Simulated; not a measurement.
## 6 guesses for Zr2Si2C and where they end

The calculation used DFT PBE, scalar-relativistic, plane waves, PAW. All cells share a 420 eV cutoff and Γ-centred k meshes spaced at most about 0.3 Å⁻¹ (about 0.25 or finer for metals, 2π included). No spin polarisation in the final relaxations.

Each guess was relaxed in cell and atoms at zero pressure, within the symmetry of its start. All energies are static (0 K, no zero-point motion). Coordination counts C or Si atoms around Zr (for each partner element, those within 1.25 times its shortest distance or 1.15 times the sum of covalent radii, where it is the nearest in units of that sum or under 1.3; a plus sign parts groups by distance over the sum of covalent radii).

```csv
guess,made from,start group,V start (Å³/atom),end group,V end (Å³/atom),coordination at the end,gap on mesh (eV),E over the lowest end (meV/atom)
1,Tb2GaCo2 type,Immm,15.4,Immm,15.9,Zr 8,0,346
2,random cell,P6/mmm,18.9,P6/mmm,22.8,Zr 6,0,1476
3,random cell,P-6m2,17.3,P-6m2,25.3,Zr 1+3,0,1452
4,LaSi2Pt2 type,I4/mmm,14.9,?,?,?,?,?
5,random cell,P-4m2,16.6,P-4m2,15.3,Zr 8,0,572
6,BaMg2Sb2 type,P-3m1,18.7,P-3m1,15.9,Zr 7,0,0
```

Guess 4 as it starts:

```cif
data_structure
_symmetry_space_group_name_H-M 'P 1'
_symmetry_Int_Tables_number 1
_cell_length_a 5.4114
_cell_length_b 5.4114
_cell_length_c 5.4114
_cell_angle_alpha 136.415
_cell_angle_beta 136.415
_cell_angle_gamma 63.340
_cell_volume 74.35
loop_
_atom_site_label
_atom_site_type_symbol
_atom_site_fract_x
_atom_site_fract_y
_atom_site_fract_z
_atom_site_occupancy
Zr1 Zr 0.37500 0.37500 0.00000 1
Zr2 Zr 0.62500 0.62500 0.00000 1
Si1 Si 0.75000 0.25000 0.50000 1
Si2 Si 0.25000 0.75000 0.50000 1
C1 C 0.00000 0.00000 0.00000 1
```

Question: Fill in the missing row: what does this guess relax into, and where does it rank?

Answer: It ends in space group I4/mmm (No. 139), with a = 3.299 Å, c = 14.383 Å, 15.7 Å³/atom and no gap. It lies 0.67 eV/atom over the lowest end, above guess 5 and below guess 3. Counting C or Si atoms around Zr, this end has Zr 8 and the lowest (guess 6) has Zr 7. This end and the lowest (guess 6) both hold Si–Si nets.

```cif
data_structure
_symmetry_space_group_name_H-M 'I4/mmm'
_symmetry_Int_Tables_number 139
_cell_length_a 3.2992
_cell_length_b 3.2992
_cell_length_c 14.3825
_cell_angle_alpha 90.000
_cell_angle_beta 90.000
_cell_angle_gamma 90.000
_cell_volume 156.55
loop_
_atom_site_label
_atom_site_type_symbol
_atom_site_symmetry_multiplicity
_atom_site_Wyckoff_symbol
_atom_site_fract_x
_atom_site_fract_y
_atom_site_fract_z
_atom_site_occupancy
Zr1 Zr 4 e 0.00000 0.00000 0.40603 1
Si1 Si 4 d 0.00000 0.50000 0.25000 1
C1 C 2 a 0.00000 0.00000 0.00000 1
```

The zero of energy is the elements' standard structures at the same level; no fitted shifts are applied.

Question: Is the lowest end bound against the elements?

Answer: Yes: its formation energy is −0.68 eV/atom. A negative formation energy is needed for stability but isn't enough: competing phases decide.

The reference form of C is held partly by dispersion forces, which this level lacks. With atoms moved at random, P-3m1 came back. Other cells relaxed within their symmetry can be saddle points; a later kick test found a lower structure for Zr2Si2C P-4m2 and Zr2Si2C P6/mmm. A lower structure may well exist outside this small set. Some candidate types were left out of the draw beforehand, so a known form may be missing.

Run times: 6 of the runs behind this (PBE cell relaxation; inputs of 5 atoms) took 21 s to 4.2 min of wall time each (median 44 s), on one thread of AMD EPYC 9R45 (Zen 5). Launch command: `dft run input.yaml --threads 1 --pin off --max-ram 2560MiB --backend cpu --events-out ev --progress --plain --runs-dir out`. The hosts were shared, so the times are rough. The program was a development build.
